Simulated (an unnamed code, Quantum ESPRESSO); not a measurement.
# Gate doping of honeycomb GaN, 1 layer, part 3 of 8

Wanted: induced charge and band edges of honeycomb GaN, 1 layer beside a charged plate.

Quantum ESPRESSO 7.5; plane-wave DFT, PBE, GBRV ultrasoft pseudopotentials; geometry by the unnamed code with PAW datasets.

So far. Step 3 (Ground state: neutral sheet, no gate): The run needed 31 iterations to bring the estimated error under 1e-07 Ry.

**6. Bands along a path: neutral sheet, no gate**

The density is frozen and the levels are solved along a path.

The input, g0.bands.in:

```
&control
  prefix = 'g0.bands'
  outdir = './out'
  pseudo_dir = './pseudo'
  calculation = 'bands'
  tefield = .true.
  dipfield = .true.
/
&system
  ibrav = 0
  nat = 2
  ntyp = 2
  ecutwfc = 40
  ecutrho = 200
  occupations = 'smearing'
  smearing = 'fd'
  degauss = 0.004
  edir = 3
  emaxpos = 0.251636
  eopreg = 0.01
  eamp = 0.0
  nbnd = 18
/
&electrons
  conv_thr = 1e-07
  mixing_beta = 0.4
  electron_maxstep = 120
  mixing_mode = 'local-TF'
/
ATOMIC_SPECIES
  N   14.0070  n_pbe_v1.2.uspp.F.UPF
  Ga  69.7230  ga_pbe_v1.4.uspp.F.UPF
CELL_PARAMETERS angstrom
  3.21111132371931 -0.00000000000000 0.00000000000000
  -1.60555566185966 2.78090398072080 0.00000000000000
  0.00000000000000 0.00000000000000 22.00000000000000
ATOMIC_POSITIONS crystal
  N   0.666666666667 0.333333333333 0.499999994216
  Ga  0.333333333333 0.666666666667 0.500000005784
K_POINTS crystal_b
4
  0.0000000000 0.0000000000 0.0000000000 14
  0.5000000000 0.0000000000 0.0000000000 14
  0.3333333333 0.3333333333 0.0000000000 14
  0.0000000000 0.0000000000 0.0000000000 1
```

Command:

```bash
$ cp -r out/g0.save out/g0.bands.save
$ cp out/g0.xml out/g0.bands.xml
$ OMP_NUM_THREADS=1 mpirun -n 2 pw.x -nk 2 -in g0.bands.in > g0.bands.out
```

What it wrote:

```text
[banner, memory and clock lines left out]
Program PWSCF v.7.5 starts

          URL

     Presently no symmetry can be used with electric field

     Atomic positions and unit cell read from directory:
     ./out/g0.bands.save/

     G-vector sticks info

     bravais-lattice index     =            0
     lattice parameter (alat)  =       6.0681  a.u.
     unit-cell volume          =    1325.7470 (a.u.)^3
     number of atoms/cell      =            2
     number of atomic types    =            2
     number of electrons       =        24.00
     number of Kohn-Sham states=           18
     kinetic-energy cutoff     =      40.0000  Ry
     charge density cutoff     =     200.0000  Ry
     Exchange-correlation=  SLA  PW   PBX  PBC
                           (   1   4   3   4   0   0   0)

     celldm(1)=   6.068121  celldm(2)=   0.000000  celldm(3)=   0.000000
     celldm(4)=   0.000000  celldm(5)=   0.000000  celldm(6)=   0.000000

     crystal axes: (cart. coord. in units of alat)
               a(1) = (   1.000000  -0.000000   0.000000 )
               a(2) = (  -0.500000   0.866025   0.000000 )
               a(3) = (   0.000000   0.000000   6.851211 )

     reciprocal axes: (cart. coord. in units 2 pi/alat)
               b(1) = (  1.000000  0.577350 -0.000000 )
               b(2) = (  0.000000  1.154701 -0.000000 )
               b(3) = ( -0.000000 -0.000000  0.145960 )

     PseudoPot. # 1 for N  read from file:
     ./pseudo/n_pbe_v1.2.uspp.F.UPF
     Pseudo is Ultrasoft + core correction, Zval =  5.0
     Generated by new atomic code, or converted to UPF format
     Using radial grid of  729 points,  4 beta functions with:
                l(1) =   0
                l(2) =   0
                l(3) =   1
                l(4) =   1
     Q(r) pseudized with  8 coefficients,  rinner =    0.900   0.900   0.900

     PseudoPot. # 2 for Ga read from file:
     ./pseudo/ga_pbe_v1.4.uspp.F.UPF
     Pseudo is Ultrasoft + core correction, Zval = 19.0
     Generated by new atomic code, or converted to UPF format
     Using radial grid of  871 points,  6 beta functions with:
                l(1) =   0
                l(2) =   0
                l(3) =   1
                l(4) =   1
                l(5) =   2
                l(6) =   2
     Q(r) pseudized with  8 coefficients,  rinner =    1.250   1.250   1.250
                                                       1.250   1.250

     atomic species   valence    mass     pseudopotential
     N                 5.00    14.00700     N ( 1.00)
     Ga               19.00    69.72300     Ga( 1.00)

     No symmetry found

   Cartesian axes

     site n.     atom                  positions (alat units)
         1        N      tau(   1) = (   0.5000000   0.2886751   3.4256053  )
         2        Ga     tau(   2) = (  -0.0000000   0.5773503   3.4256053  )

     number of k points=    43  Fermi-Dirac smearing, width (Ry)=  0.0040
                       cart. coord. in units 2pi/alat
        k(    1) = (   0.0000000   0.0000000   0.0000000), wk =   0.0465116
        k(    2) = (   0.0357143   0.0206197   0.0000000), wk =   0.0465116
        k(    3) = (   0.0714286   0.0412393   0.0000000), wk =   0.0465116
        k(    4) = (   0.1071429   0.0618590   0.0000000), wk =   0.0465116
        k(    5) = (   0.1428571   0.0824786   0.0000000), wk =   0.0465116
        k(    6) = (   0.1785714   0.1030983   0.0000000), wk =   0.0465116
        k(    7) = (   0.2142857   0.1237179   0.0000000), wk =   0.0465116
        k(    8) = (   0.2500000   0.1443376   0.0000000), wk =   0.0465116
        k(    9) = (   0.2857143   0.1649572   0.0000000), wk =   0.0465116
        k(   10) = (   0.3214286   0.1855769   0.0000000), wk =   0.0465116
        k(   11) = (   0.3571429   0.2061965   0.0000000), wk =   0.0465116
        k(   12) = (   0.3928571   0.2268162   0.0000000), wk =   0.0465116
        k(   13) = (   0.4285714   0.2474358   0.0000000), wk =   0.0465116
        k(   14) = (   0.4642857   0.2680555   0.0000000), wk =   0.0465116
        k(   15) = (   0.5000000   0.2886751   0.0000000), wk =   0.0465116
        k(   16) = (   0.4880952   0.3092948   0.0000000), wk =   0.0465116
        k(   17) = (   0.4761905   0.3299144   0.0000000), wk =   0.0465116
        k(   18) = (   0.4642857   0.3505341   0.0000000), wk =   0.0465116
        k(   19) = (   0.4523810   0.3711537   0.0000000), wk =   0.0465116
        k(   20) = (   0.4404762   0.3917734   0.0000000), wk =   0.0465116
        k(   21) = (   0.4285714   0.4123930   0.0000000), wk =   0.0465116
        k(   22) = (   0.4166667   0.4330127   0.0000000), wk =   0.0465116
        k(   23) = (   0.4047619   0.4536324   0.0000000), wk =   0.0465116
        k(   24) = (   0.3928571   0.4742520   0.0000000), wk =   0.0465116
        k(   25) = (   0.3809524   0.4948717   0.0000000), wk =   0.0465116
        k(   26) = (   0.3690476   0.5154913   0.0000000), wk =   0.0465116
        k(   27) = (   0.3571429   0.5361110   0.0000000), wk =   0.0465116
        k(   28) = (   0.3452381   0.5567306   0.0000000), wk =   0.0465116
        k(   29) = (   0.3333333   0.5773503   0.0000000), wk =   0.0465116
        k(   30) = (   0.3095238   0.5361110   0.0000000), wk =   0.0465116
        k(   31) = (   0.2857143   0.4948717   0.0000000), wk =   0.0465116
        k(   32) = (   0.2619048   0.4536324   0.0000000), wk =   0.0465116
        k(   33) = (   0.2380952   0.4123930   0.0000000), wk =   0.0465116
        k(   34) = (   0.2142857   0.3711537   0.0000000), wk =   0.0465116
        k(   35) = (   0.1904762   0.3299144   0.0000000), wk =   0.0465116
        k(   36) = (   0.1666667   0.2886751   0.0000000), wk =   0.0465116
        k(   37) = (   0.1428571   0.2474358   0.0000000), wk =   0.0465116
        k(   38) = (   0.1190476   0.2061965   0.0000000), wk =   0.0465116
        k(   39) = (   0.0952381   0.1649572   0.0000000), wk =   0.0465116
        k(   40) = (   0.0714286   0.1237179   0.0000000), wk =   0.0465116
        k(   41) = (   0.0476190   0.0824786   0.0000000), wk =   0.0465116
        k(   42) = (   0.0238095   0.0412393   0.0000000), wk =   0.0465116
        k(   43) = (   0.0000000   0.0000000   0.0000000), wk =   0.0465116

     Dense  grid:    63457 G-vectors     FFT dimensions: (  27,  27, 192)

     Smooth grid:    45287 G-vectors     FFT dimensions: (  25,  25, 180)

     The potential is recalculated from file :
     ./out/g0.bands.save/charge-density

     negative rho (up, down):  4.779E-04 0.000E+00

     Adding external electric field

     Computed dipole along edir(3) :
        Dipole               -0.0002 Ry au,         -0.0004 Debye
[...]
3.5182   4.5489

          k = 0.3214 0.1856 0.0000 (  5664 PWs)   bands (ev):

   -96.2558 -96.0561 -96.0554 -18.2028 -16.7336 -16.6076 -16.6027 -16.5274
   -15.2477  -8.0587  -5.0891  -4.6190   1.2739   1.8615   3.4332   3.8190
     3.8263   4.8400

          k = 0.3571 0.2062 0.0000 (  5680 PWs)   bands (ev):

   -96.2558 -96.0563 -96.0555 -18.1562 -16.7101 -16.6139 -16.5774 -16.5291
   -15.1031  -8.5372  -5.2429  -4.3723   1.4834   1.7495   3.7586   4.2023
     4.2162   5.1885

          k = 0.3929 0.2268 0.0000 (  5676 PWs)   bands (ev):

   -96.2558 -96.0564 -96.0555 -18.1213 -16.6892 -16.6232 -16.5518 -16.5306
   -14.9597  -8.9465  -5.3684  -4.1467   1.6036   1.6338   4.0658   4.6590
     4.6676   5.5677

          k = 0.4286 0.2474 0.0000 (  5686 PWs)   bands (ev):

   -96.2558 -96.0565 -96.0555 -18.0974 -16.6729 -16.6301 -16.5324 -16.5317
   -14.8346  -9.2644  -5.4612  -3.9619   1.4608   1.7274   4.3805   5.1261
     5.1981   5.9148

          k = 0.4643 0.2681 0.0000 (  5668 PWs)   bands (ev):

   -96.2558 -96.0565 -96.0555 -18.0836 -16.6627 -16.6344 -16.5324 -16.5203
   -14.7479  -9.4678  -5.5182  -3.8394   1.3571   1.7758   4.6666   5.5551
     5.7466   6.1339

          k = 0.5000 0.2887 0.0000 (  5688 PWs)   bands (ev):

   -96.2558 -96.0566 -96.0555 -18.0791 -16.6591 -16.6358 -16.5326 -16.5162
   -14.7167  -9.5381  -5.5374  -3.7962   1.3192   1.7904   4.7975   5.7592
     5.9889   6.4475

          k = 0.4881 0.3093 0.0000 (  5674 PWs)   bands (ev):

   -96.2558 -96.0566 -96.0555 -18.0780 -16.6601 -16.6357 -16.5330 -16.5162
   -14.7128  -9.5336  -5.5659  -3.7928   1.3228   1.8224   4.8025   5.7616
     5.9984   6.4554

          k = 0.4762 0.3299 0.0000 (  5684 PWs)   bands (ev):

   -96.2558 -96.0566 -96.0555 -18.0748 -16.6630 -16.6351 -16.5341 -16.5162
   -14.7013  -9.5203  -5.6491  -3.7828   1.3336   1.9161   4.8175   5.7683
     6.0269   6.4793

          k = 0.4643 0.3505 0.0000 (  5672 PWs)   bands (ev):

   -96.2558 -96.0566 -96.0555 -18.0697 -16.6675 -16.6342 -16.5358 -16.5162
   -14.6826  -9.4982  -5.7811  -3.7664   1.3511   2.0643   4.8429   5.7777
     6.0742   6.5192

          k = 0.4524 0.3712 0.0000 (  5658 PWs)   bands (ev):

   -96.2558 -96.0566 -96.0554 -18.0629 -16.6731 -16.6331 -16.5382 -16.5164
   -14.6574  -9.4676  -5.9533  -3.7440   1.3748   2.2569   4.8790   5.7870
     6.1398   6.5750

          k = 0.4405 0.3918 0.0000 (  5672 PWs)   bands (ev):

   -96.2558 -96.0566 -96.0555 -18.0547 -16.6793 -16.6316 -16.5412 -16.5167
   -14.6267  -9.4289  -6.1557  -3.7165   1.4035   2.4814   4.9268   5.7921
     6.2228   6.6467

          k = 0.4286 0.4124 0.0000 (  5674 PWs)   bands (ev):

   -96.2558 -96.0565 -96.0556 -18.0456 -16.6856 -16.6299 -16.5446 -16.5173
   -14.5916  -9.3827  -6.3783  -3.6845   1.4361   2.7244   4.9874   5.7877
     6.3218   6.7344

          k = 0.4167 0.4330 0.0000 (  5692 PWs)   bands (ev):

   -96.2558 -96.0566 -96.0557 -18.0361 -16.6916 -16.6280 -16.5482 -16.5180
   -14.5534  -9.3300  -6.6112  -3.6494   1.4710   2.9720   5.0628   5.7682
     6.4342   6.8381

          k = 0.4048 0.4536 0.0000 (  5704 PWs)   bands (ev):

   -96.2558 -96.0565 -96.0559 -18.0265 -16.6968 -16.6260 -16.5521 -16.5189
   -14.5138  -9.2722  -6.8447  -3.6124   1.5062   3.2107   5.1555   5.7299
     6.5553   6.9578

          k = 0.3929 0.4743 0.0000 (  5692 PWs)   bands (ev):

   -96.2558 -96.0565 -96.0559 -18.0175 -16.7008 -16.6241 -16.5558 -16.5199
   -14.4745  -9.2115  -7.0694  -3.5751   1.5397   3.4275   5.2677   5.6733
     6.6769   7.0933

          k = 0.3810 0.4949 0.0000 (  5694 PWs)   bands (ev):

   -96.2557 -96.0564 -96.0560 -18.0093 -16.7037 -16.6222 -16.5593 -16.5210
   -14.4374  -9.1513  -7.2755  -3.5394   1.5692   3.6116   5.3999   5.6047
     6.7845   7.2258

          k = 0.3690 0.5155 0.0000 (  5702 PWs)   bands (ev):

   -96.2557 -96.0564 -96.0561 -18.0025 -16.7055 -16.6207 -16.5624 -16.5219
   -14.4047  -9.0964  -7.4524  -3.5074   1.5930   3.7562   5.5346   5.5483
     6.8537   7.3383

          k = 0.3571 0.5361 0.0000 (  5712 PWs)   bands (ev):

   -96.2558 -96.0564 -96.0562 -17.9974 -16.7063 -16.6195 -16.5647 -16.5227
   -14.3785  -9.0527  -7.5888  -3.4815   1.6095   3.8582   5.4745   5.7009
     6.8593   7.4554

          k = 0.3452 0.5567 0.0000 (  5724 PWs)   bands (ev):

   -96.2558 -96.0564 -96.0562 -17.9942 -16.7065 -16.6188 -16.5662 -16.5232
   -14.3612  -9.0259  -7.6742  -3.4642   1.6185   3.9181   5.4342   5.8306
     6.8109   7.5654

          k = 0.3333 0.5774 0.0000 (  5730 PWs)   bands (ev):

   -96.2559 -96.0564 -96.0563 -17.9931 -16.7064 -16.6186 -16.5667 -16.5234
   -14.3550  -9.0178  -7.7028  -3.4578   1.6211   3.9378   5.4201   5.8867
     6.7760   7.6247

          k = 0.3095 0.5361 0.0000 (  5706 PWs)   bands (ev):

   -96.2558 -96.0564 -96.0561 -17.9977 -16.7074 -16.6191 -16.5649 -16.5229
   -14.3831  -9.0305  -7.6025  -3.4875   1.6172   3.8601   5.4734   5.6804
     6.8848   7.2230

          k = 0.2857 0.4949 0.0000 (  5702 PWs)   bands (ev):

   -96.2558 -96.0564 -96.0561 -18.0117 -16.7120 -16.6197 -16.5604 -16.5227
   -14.4710  -9.0071  -7.3544  -3.5846   1.6247   3.6258   5.3296   5.5747
     6.3311   6.5872

          k = 0.2619 0.4536 0.0000 (  5700 PWs)   bands (ev):

   -96.2558 -96.0564 -96.0560 -18.0358 -16.7212 -16.6187 -16.5545 -16.5259
   -14.6143  -8.8856  -7.0207  -3.7523   1.6659   3.2502   5.0279   5.4393
     5.6115   6.1660

          k = 0.2381 0.4124 0.0000 (  5686 PWs)   bands (ev):

   -96.2558 -96.0563 -96.0558 -18.0706 -16.7345 -16.6150 -16.5481 -16.5358
   -14.7962  -8.6484  -6.6366  -3.9813   1.7435   2.7848   4.7081   4.9466
     5.0178   5.7000

          k = 0.2143 0.3712 0.0000 (  5668 PWs)   bands (ev):

   -96.2558 -96.0562 -96.0556 -18.1172 -16.7503 -16.6084 -16.5553 -16.5418
   -14.9941  -8.3022  -6.2243  -4.2535   1.8385   2.2851   4.1979   4.4103
     4.6178   5.3093

          k = 0.1905 0.3299 0.0000 (  5636 PWs)   bands (ev):

   -96.2558 -96.0559 -96.0555 -18.1764 -16.7672 -16.5988 -16.5850 -16.5359
   -15.1864  -7.8632  -5.8012  -4.5479   1.7857   1.9170   3.6589   3.9251
     4.1828   4.9514

          k = 0.1667 0.2887 0.0000 (  5644 PWs)   bands (ev):

   -96.2558 -96.0558 -96.0554 -18.2481 -16.7835 -16.6233 -16.5868 -16.5306
   -15.3577  -7.3493  -5.3841  -4.8451   1.3028   1.9414   3.1681   3.5112
     3.7253   4.5919

          k = 0.1429 0.2474 0.0000 (  5642 PWs)   bands (ev):

   -96.2558 -96.0557 -96.0553 -18.3298 -16.7977 -16.6665 -16.5730 -16.5260
   -15.5003  -6.7788  -5.1289  -4.9891   0.8417   1.8896   2.7362   3.1702
     3.2952   4.3150

          k = 0.1190 0.2062 0.0000 (  5644 PWs)   bands (ev):

   -96.2558 -96.0556 -96.0552 -18.4167 -16.8089 -16.7098 -16.5586 -16.5222
   -15.6130  -6.1701  -5.3867  -4.6316   0.4009   1.7722   2.3654   2.8920
     2.9107   4.1104

          k = 0.0952 0.1650 0.0000 (  5636 PWs)   bands (ev):

   -96.2558 -96.0554 -96.0552 -18.5020 -16.8166 -16.7491 -16.5446 -16.5192
   -15.6986  -5.6090  -5.5439  -4.3248  -0.0245   1.6243   2.0565   2.5808
     2.6653   3.8377

          k = 0.0714 0.1237 0.0000 (  5642 PWs)   bands (ev):

   -96.2559 -96.0553 -96.0552 -18.5781 -16.8213 -16.7815 -16.5322 -16.5169
   -15.7608  -5.7885  -4.9276  -4.0788  -0.4373   1.4816   1.8106   2.3130
     2.4857   3.5829

          k = 0.0476 0.0825 0.0000 (  5635 PWs)   bands (ev):

   -96.2559 -96.0552 -96.0551 -18.6380 -16.8236 -16.8053 -16.5224 -16.5153
   -15.8030  -5.9203  -4.3637  -3.9002  -0.8268   1.3675   1.6301   2.1151
     2.3545   3.3963

          k = 0.0238 0.0412 0.0000 (  5621 PWs)   bands (ev):

   -96.2559 -96.0551 -96.0550 -18.6763 -16.8245 -16.8198 -16.5162 -16.5144
   -15.8275  -6.0007  -3.9298  -3.7922  -1.1433   1.2949   1.5191   1.9937
     2.2745   3.2824

          k = 0.0000 0.0000 0.0000 (  5555 PWs)   bands (ev):

   -96.2558 -96.0548 -96.0548 -18.6894 -16.8246 -16.8246 -16.5140 -16.5140
   -15.8355  -6.0277  -3.7561  -3.7561  -1.2757   1.2702   1.4815   1.9528
     2.2476   3.2441

     XML data file, pseudopotentials, collected wavefunctions

[key lines of the parts left out:]
Dipole field         -0.0000 Ry au,
```

Band numbers count within the set of bands kept for display. Electronic bands along the path, in eV, zero at the highest filled level of the SCF mesh; v1 is the highest filled band, c1 the lowest empty one:

```
  point     v3     v2     v1    c1    c2    c3    c4
      Γ  -2.57  -0.30  -0.30  2.18  4.73  4.94  5.41
halfway  -3.51  -1.66  -1.26  4.18  5.34  6.19  6.64
      M  -6.08  -2.08  -0.34  4.78  5.25  8.26  9.22
halfway  -5.87  -3.15  -0.19  4.93  6.43  8.52  9.23
      K  -5.56  -4.25   0.00  5.08  7.40  8.88  9.34
halfway  -3.89  -1.93  -1.39  4.76  5.40  6.63  6.97
      Γ  -2.57  -0.30  -0.30  2.18  4.73  4.94  5.41
```

The electronic bands as a text plot (rows in eV, shown from -6.1 to 6.7 only):

```
    6.4 |+      +++++             +++          ++   +++++       +
    5.9 |++++++++++             ++               ++     +++++++++
    5.4 |+++++++++++++++  ++++++              +++++++++++++++++++
    4.8 |+++++++     +++++++++++++++++++++++++      ++   ++++++++
    4.3 |          ++                                 ++
    3.8 |       +++                                     +
    3.2 |     ++                                         ++++
    2.7 |  +++                                               +
    2.2 |++                                                   +++
    1.6 |
    1.1 |
    0.6 |
    0.0 |                          ***********
   -0.5 |*******        ***********           ***          ******
   -1.0 |  ***  **** ***                         ***    ***  *
   -1.6 |     **   *****                            ****   **
   -2.1 |     *****     ********                   ***  *****
   -2.6 |*****                  **               **     *    ****
   -3.2 |        **               ***          **     **
   -3.7 |          *                 *      ***     **
   -4.2 |           *                 ******       *
   -4.7 |            **                          **
   -5.3 |              ***                    ***
   -5.8 |                 ********************
         Γ                   M           K                      Γ
```

Along this path the valence top lies at K and the conduction bottom at Γ.

(Part 3 of 8 ends here.)

[Logs are printed without paths, hosts, clocks, repeated set-up lines and the standing remarks that a program may print on its own settings, such as how far it seeks lower states.]

[Hosts, paths, dates, database ids (printed as entryN), source tags and the programs' standing remarks are cut or masked in the printed files.]

[Maps of the electrostatic potential energy from the unnamed code leave out the sawtooth potential of an applied field or a dipole correction, so their vacuum need not be flat; planar profiles and work functions include it.]
